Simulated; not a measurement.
## VH: from a trial structure to a relaxed crystal

All numbers below come from DFT PBE, scalar-relativistic, plane waves, PAW. Cutoff 420 eV, Γ-centred k mesh, Gaussian smearing, no spin polarisation in the final step.

VH was placed on the wurtzite structure type (P6_3mc, No. 186), with V in place of Zn, H in place of O, at a guessed volume.

```xyz
4
Lattice="2.8409 0.0000 0.0000 -1.4205 2.4603 0.0000 0.0000 0.0000 4.5497" Properties=species:S:1:pos:R:3 pbc="T T T"
V     0.0000    1.6402    0.0000
V     1.4205    0.8201    2.2748
H     0.0000    1.6402    1.7384
H     1.4205    0.8201    4.0133
```

Cell and atoms relax at zero pressure; the relaxation can't lower the symmetry of the start. After a coarse first stage the cell is made exact in the group found at 0.06 Å.

Energies over the elements count from the elements' standard structures at the same level (H₂ as a molecule), with no empirical corrections.

Problem. Describe the relaxed structure.

Solution. It keeps P6_3mc (No. 186). The result has the wurtzite structure. Conventional cell: a = 2.765 Å, c = 5.073 Å. V is coordinated by 4 H at 1.76–1.77 Å; H has 4 V at 1.76–1.77 Å.

```cif
data_structure
_symmetry_space_group_name_H-M 'P6_3mc'
_symmetry_Int_Tables_number 186
_cell_length_a 2.7653
_cell_length_b 2.7653
_cell_length_c 5.0730
_cell_angle_alpha 90.000
_cell_angle_beta 90.000
_cell_angle_gamma 120.000
_cell_volume 33.60
loop_
_atom_site_label
_atom_site_type_symbol
_atom_site_symmetry_multiplicity
_atom_site_Wyckoff_symbol
_atom_site_fract_x
_atom_site_fract_y
_atom_site_fract_z
_atom_site_occupancy
V1 V 2 b 0.33333 0.66667 0.01741 1
H1 H 2 b 0.33333 0.66667 0.36469 1
```

Problem. What are its volume, energy, density and gap?

Solution. The volume per atom is 8.40 Å³ and the density is 5.14 g/cm³. The energy over the elements is -0.04 eV/atom and the gap on the 18×18×10 mesh is 0 eV (a metal).

The final run used a 18×18×10 mesh on its 4-atom cell and 0.10 eV smearing. For metals, differences of a few meV/atom aren't resolved. Symmetry constrained the relaxation, so the result can be a saddle point.

Cost: 3 runs of about 0.49 core-minutes in all, on Intel Xeon 6975P-C (Granite Rapids) (shared hosts).